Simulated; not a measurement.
All numbers below come from an electronic-structure code, DFT PBE, scalar-relativistic, plane waves, PAW. Settings: cutoff 420 eV, Γ-centred meshes spaced at most about 0.3 Å⁻¹ (2π included), Gaussian smearing. No spin polarisation.

These are static total energies at zero pressure.

Two relaxed structures of AlB3P4:

1.

Space group P-43m (No. 215). a = 4.815 Å, b = 4.815 Å, c = 4.815 Å, α = 90.00°, β = 90.00°, γ = 90.00°
| atom | site | symmetry | x | y | z |
| --- | --- | --- | --- | --- | --- |
| Al | 1a | -43m | 0.0000 | 0.0000 | 0.0000 |
| B | 3c | -42.m | 0.0000 | 0.5000 | 0.5000 |
| P | 4e | .3m | 0.2684 | 0.2684 | 0.7316 |

2.

Space group I-42m (No. 121). a = 4.810 Å, b = 4.810 Å, c = 9.561 Å, α = 90.00°, β = 90.00°, γ = 90.00°
```
atom  site  symmetry       x       y       z
  Al    2a      -42m  0.0000  0.0000  0.0000
   B    2b      -42m  0.5000  0.5000  0.0000
   B    4d      -4..  0.5000  0.0000  0.2500
   P    8i       ..m  0.2228  0.2228  0.3654
```

Question: Which would you expect to be lower, and how large is the difference?

Answer: Cell 2 is lower, by 62 meV/atom. Cell 1 has Al and B ordered on zinc blende sites, space group P-43m (No. 215), 14.0 Å³/atom and a gap of 0.96 eV on its mesh; cell 2 has Al and B ordered on zinc blende sites, space group I-42m (No. 121), 13.8 Å³/atom and a gap of 0.92 eV. In cell 1, Al is surrounded by 4 P at 2.24 Å; B has 4 P at 2.04 Å; around P lie 3 B at 2.04 Å and 1 Al at 2.24 Å. In cell 2, Al has 4 P at 2.28 Å; around B on a site of symmetry -42m lie 4 P at 1.99 Å; around P lie 3 B at 1.99–2.04 Å and 1 Al at 2.28 Å; 1 more site not described. Both come from invented guesses. The lowest form computed isn't among them: it has Al and B ordered on zinc blende sites, space group P-4m2 (No. 115), 13.8 Å³/atom and lies 21 meV/atom below the best shown.

Kohn–Sham gaps at this level usually fall short of measured ones. Cells relaxed within their symmetry can be saddle points. Some structure types and database cells were kept out of the candidates from the start, so a known form may be missing.
